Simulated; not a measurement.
Method: DFT PBE, scalar-relativistic, plane waves, PAW. Settings: cutoff 420 eV, Γ-centred meshes spaced at most about 0.3 Å⁻¹, and about 0.25 Å⁻¹ or finer for metals (2π included), Gaussian smearing. No spin polarisation in the final relaxations.

These are static total energies at zero pressure. All come from trial cells, and lower structures may exist.

Question: These unrelaxed guesses for In2SbN are each relaxed within their symmetry. Order them by the energy at which they end, lowest first.
A.

```xyz
4
Lattice="4.3540 0.0000 0.0000 0.0000 4.3540 0.0000 0.0000 0.0000 6.1344" Properties=species:S:1:pos:R:3 pbc="T T T"
In    0.0000    2.1770    1.4316
In    2.1770    0.0000    4.7029
Sb    0.0000    0.0000    0.0000
N     2.1770    2.1770    3.0672
```

B.

```xyz
4
Lattice="4.0666 0.0000 0.0000 -2.0333 3.5217 0.0000 0.0000 0.0000 5.3359" Properties=species:S:1:pos:R:3 pbc="T T T"
In    0.0000    0.0000    3.9850
In    0.0000    0.0000    1.3510
Sb    2.0333    1.1739    2.6680
N     0.0000    2.3478    0.0000
```

C.

```xyz
4
Lattice="3.2812 0.0000 0.0000 0.0000 3.2812 0.0000 0.0000 0.0000 7.3163" Properties=species:S:1:pos:R:3 pbc="T T T"
In    0.0000    0.0000    5.2885
In    0.0000    0.0000    2.0278
Sb    1.6406    1.6406    0.0000
N     1.6406    1.6406    3.6582
```

D.

```xyz
4
Lattice="4.2284 0.0000 0.0000 0.0000 4.2284 0.0000 0.0000 0.0000 5.4425" Properties=species:S:1:pos:R:3 pbc="T T T"
In    0.0000    0.0000    3.8361
In    0.0000    0.0000    1.6064
Sb    2.1142    2.1142    0.0000
N     0.0000    0.0000    0.0000
```

Answer: A (ends in P-4m2, 0 meV/atom), B (ends in P-6m2, 125 meV/atom), D (ends in P4/mmm, 188 meV/atom), C (ends in P4/mmm, 0.38 eV/atom). Even the lowest end lies +0.31 eV/atom against the elements.

Weakly bound directions are ill-defined at this level, which has no dispersion term (P4/mmm at 20.7 Å³/atom), and this can change margins and order among such cells. These runs have no spin–orbit coupling, which can matter for Sb. Cells relaxed within their symmetry can be saddle points. Some types were kept out of the candidates beforehand, so the set may lack a known form.

Run times: 4 of the runs behind this (PBE cell relaxation; inputs of 4 atoms) needed 4.3 to 6.5 min of wall time each, on one thread of Intel Xeon at 2.5 GHz (Skylake/Cascade Lake). Launch command: `dft run input.yaml --threads 1 --pin off --max-ram 2560MiB --backend cpu --events-out ev --progress --plain --runs-dir out`. The hosts were shared, and the program was a development build.
